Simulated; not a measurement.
## Relaxing an invented Sc3PIr4 structure

Theory: DFT PBE, scalar-relativistic, plane waves, PAW. Cutoff 420 eV, Gaussian smearing, Γ-centred meshes. Cell and atoms relax first on a coarse mesh, the cell is then made exact in the group found at 0.06 to 0.08 Å, and last on a converged mesh; the steps can't lower the symmetry of their start. No spin polarisation.

Recipe of this trial structure of Sc3PIr4: species swapped into a database cell of Ca4Cd3Au (P4/mmm, No. 123), with Ir on the Ca sites, Sc on the Cd sites and P on the Au sites. The dimensions are guesses.

```cif
data_structure
_symmetry_space_group_name_H-M 'P4/mmm'
_symmetry_Int_Tables_number 123
_cell_length_a 3.4586
_cell_length_b 3.4586
_cell_length_c 12.8327
_cell_angle_alpha 90.000
_cell_angle_beta 90.000
_cell_angle_gamma 90.000
_cell_volume 153.51
loop_
_atom_site_label
_atom_site_type_symbol
_atom_site_symmetry_multiplicity
_atom_site_Wyckoff_symbol
_atom_site_fract_x
_atom_site_fract_y
_atom_site_fract_z
_atom_site_occupancy
Sc1 Sc 2 g 0.00000 0.00000 0.24937 1
Sc2 Sc 1 b 0.00000 0.00000 0.50000 1
P1 P 1 a 0.00000 0.00000 0.00000 1
Ir1 Ir 2 h 0.50000 0.50000 0.11783 1
Ir2 Ir 2 h 0.50000 0.50000 0.37379 1
```

Energies over the elements count from the elements' standard structures at the same level, with no fitted energy shifts. The references include black phosphorus.

Problem. Where does the relaxation end?

Solution. The symmetry stays P4/mmm (No. 123). The volume per atom shrinks by 16.2 %, from 19.2 to 16.1 Å³. The shortest distance goes from 2.88 Å (P–Ir) to 2.67 Å (P–Ir). Conventional cell: a = 3.222 Å, c = 12.394 Å. Sc on a site of symmetry 4mm is surrounded by 8 Ir at 2.78–2.79 Å, 1 P at 2.98 Å and 5 Sc at 3.22 Å; Sc on a site of symmetry 4/mmm has 8 Ir at 2.79 Å and 6 Sc at 3.22 Å; around P lie 8 Ir at 2.67 Å, 2 Sc at 2.98 Å and 4 P at 3.22 Å; around Ir on its first site lie 4 P at 2.67 Å, 1 Ir at 2.77 Å, 4 Sc at 2.78 Å and 5 Ir at 3.20–3.22 Å; around Ir on its second site lie 8 Sc at 2.79 Å and 6 Ir at 3.20–3.23 Å.

```
Sc P Ir
1.0
     3.22169    0.00000    0.00000
     0.00000    3.22169    0.00000
     0.00000    0.00000   12.39351
Sc P Ir
3 1 4
Direct
  0.00000 0.00000 0.24007
  0.00000 0.00000 0.50000
  0.00000 0.00000 0.75993
  0.00000 0.00000 0.00000
  0.50000 0.50000 0.11184
  0.50000 0.50000 0.36987
  0.50000 0.50000 0.63013
  0.50000 0.50000 0.88816
```

Problem. Give its energy and gap.

Solution. The energy over the elements is −0.72 eV/atom and the gap on the 10×10×4 mesh of the 8-atom cell is 0 eV (a metal).

The last run used Gaussian smearing of 0.10 eV. Spin–orbit coupling, which can matter for Ir, is left out. The reference form of P is held partly by dispersion forces, which this level lacks. A later test with randomly moved atoms led to a structure 42 meV/atom lower, so this end is a saddle point or a shallow minimum. Another cell of the same search, in Pmmm, lies 42 meV/atom lower, so this cell isn't the stable form at this level.

Wall times with 8 atoms in the input, where recorded: PBE single point, 75 s; PBE cell relaxation (3 runs), 87 s to 8.5 min each. They ran on one thread of Intel Xeon at 2.5 GHz (Skylake/Cascade Lake). Launch command: `dft run input.yaml --threads 1 --pin off --max-ram 2560MiB --backend cpu --events-out ev --progress --plain --runs-dir out`. Each time covers all that its run computed. The hosts were shared, and the program was a development build.
